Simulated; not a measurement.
# Single point on InF

This is InF placed on the sites of a simple cubic array of dimers (box 2.5 bond lengths wide) (a generated, not necessarily known, phase), then sheared and rattled, one atom being moved towards a neighbour.

Method: DFT, PBE, all-electron full-potential LAPW, scalar-relativistic, point nucleus. Brillouin zone: 2×2×2 (shift 0.5, 0.5, 0.5 mesh steps), Fermi–Dirac smearing of 0.15 eV; a denser mesh would shift the values. For a metal, stress, forces and moments on so few k-points can be far from the converged ones. No spin polarisation. Loosely bonded atoms or small units may carry spin, which this run forbids. Labels count atoms in the order given.

Lattice vectors (Å):
```
 5.0890  0.1554 -0.0925
 0.1554  4.9601 -0.0845
-0.0925 -0.0845  5.0993
```

```
atom       x       y  z (fractional)
 In1  0.5683  0.8024          0.7023
  F2  0.7968  0.0085          0.9224
```

Forces in eV/Å:
```
In1  -1.627 -1.455 -1.499
F2    1.627  1.455  1.499
```

Stress (GPa; xx, yy, zz, yz, xz, xy; compression positive): 1.96, 1.46, 1.66, 2.04, 2.29, 2.17.

```
All-electron free energy E − TS (its zero hangs on the relativistic scheme and nucleus) : -162768.312 eV
Pressure                                                                                : 1.70 GPa
Largest force                                                                           : 2.648 eV/Å
```
